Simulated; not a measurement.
The calculation used an electronic-structure code, DFT PBE, scalar-relativistic, plane waves, PAW. Several structures of Rb₂Ge were relaxed, and the powder pattern of one of them was computed from 10° to 70° in 2θ (λ = 1.5406 Å; lines under 1 % are left out).

Cu Kα1 powder pattern (kinematic, no thermal factors).
| 2θ (°) | relative intensity |
| --- | --- |
| 12.13 | 19 |
| 13.44 | 18 |
| 18.00 | 2 |
| 19.43 | 12 |
| 23.89 | 90 |
| 24.10 | 58 |
| 24.20 | 64 |
| 24.40 | 20 |
| 24.90 | 41 |
| 27.07 | 34 |
| 27.15 | 8 |
| 27.25 | 31 |
| 27.69 | 100 |
| 27.86 | 10 |
| 28.65 | 52 |
| 31.92 | 37 |
| 32.08 | 22 |
| 32.23 | 15 |
| 32.31 | 25 |
| 33.59 | 1 |
| 34.42 | 42 |
| 34.48 | 4 |
| 35.06 | 50 |
| 35.85 | 47 |
| 37.51 | 1 |
| 38.70 | 5 |
| 38.91 | 4 |
| 39.44 | 5 |
| 39.87 | 2 |
| 40.06 | 6 |
| 41.10 | 10 |
| 41.14 | 6 |
| 41.84 | 3 |
| 42.02 | 8 |
| 42.39 | 14 |
| 42.45 | 33 |
| 42.81 | 18 |
| 43.48 | 6 |
| 44.31 | 2 |
| 44.73 | 2 |
| 45.01 | 4 |
| 45.03 | 6 |
| 45.59 | 25 |
| 46.22 | 2 |
| 46.42 | 1 |
| 46.53 | 17 |
| 46.56 | 20 |
| 47.09 | 2 |
| 48.75 | 18 |
| 49.29 | 25 |
| 49.41 | 16 |
| 49.57 | 6 |
| 50.00 | 1 |
| 50.06 | 1 |
| 50.10 | 2 |
| 51.07 | 1 |
| 51.08 | 11 |
| 51.12 | 3 |
| 51.18 | 11 |
| 51.37 | 13 |
| 51.40 | 3 |
| 51.54 | 4 |
| 51.77 | 1 |
| 52.34 | 9 |
| 53.08 | 7 |
| 53.57 | 2 |
| 53.71 | 13 |
| 54.14 | 2 |
| 54.28 | 7 |
| 54.74 | 1 |
| 55.24 | 11 |
| 55.99 | 11 |
| 56.03 | 6 |
| 56.41 | 20 |
| 56.74 | 24 |
| 57.56 | 1 |
| 57.56 | 5 |
| 57.64 | 10 |
| 57.80 | 2 |
| 59.03 | 13 |
| 59.33 | 3 |
| 59.79 | 3 |
| 60.24 | 2 |
| 60.41 | 2 |
| 60.57 | 6 |
| 60.60 | 4 |
| 60.62 | 2 |
| 60.81 | 1 |
| 62.14 | 4 |
| 63.58 | 3 |
| 64.64 | 2 |
| 65.03 | 5 |
| 65.49 | 2 |
| 65.71 | 5 |
| 66.42 | 8 |
| 66.60 | 14 |
| 66.81 | 6 |
| 67.06 | 2 |
| 67.18 | 3 |
| 67.43 | 3 |
| 67.50 | 2 |
| 67.61 | 7 |
| 67.62 | 1 |
| 68.04 | 1 |
| 68.77 | 11 |
| 68.83 | 7 |
| 69.32 | 4 |

Task: Which structure gives it?
A.

```
Rb Ge
1.0
     7.46955    0.00000    0.00000
     0.00000    4.25519    0.00000
    -2.19070    0.00000    9.84582
Rb Ge
4 2
Direct
  0.79251 0.75000 0.17255
  0.20749 0.25000 0.82744
  0.33512 0.25000 0.33402
  0.66488 0.75000 0.66598
  0.09931 0.75000 0.52373
  0.90069 0.25000 0.47627
```

B.

```
Rb Ge
1.0
     4.25375    0.00000    0.00000
     0.00000    9.41649    0.00000
     0.00000    0.00000    9.07698
Rb Ge
4 2
Direct
  0.75000 0.24596 0.25291
  0.25000 0.75404 0.74709
  0.25000 0.24596 0.74709
  0.75000 0.75404 0.25291
  0.75000 0.00000 0.92275
  0.25000 0.00000 0.07725
```

C.

```
Rb Ge
1.0
     4.36806    0.00000    0.00000
    -2.18403    3.78285    0.00000
     0.00000    0.00000   19.72088
Rb Ge
4 2
Direct
  0.33333 0.66667 0.88791
  0.66667 0.33333 0.65674
  0.33333 0.66667 0.34326
  0.66667 0.33333 0.11209
  0.33333 0.66667 0.52343
  0.66667 0.33333 0.47657
```

D.

```
Rb Ge
1.0
     5.41372    3.12561    4.18897
    -5.41372    3.12561    4.18897
     0.00000   -6.25123    4.18897
Rb Ge
4 2
Direct
  0.00492 0.56310 0.00492
  0.00492 0.00492 0.56310
  0.56310 0.00492 0.00492
  0.51044 0.51044 0.51044
  0.22625 0.22625 0.22625
  0.04605 0.04605 0.04605
```

Result: A. Its strongest line, at 2θ = 27.69°, has d = λ/(2 sin θ) = 3.219 Å and is the (0 1 2) reflection of the conventional P2_1/m cell with a = 7.470 Å, b = 4.255 Å, c = 10.087 Å, β = 102.5°. The others have their strongest lines at 29.9° (B); 25.2° (C); 23.7° (D).

The cells needn't be stable.
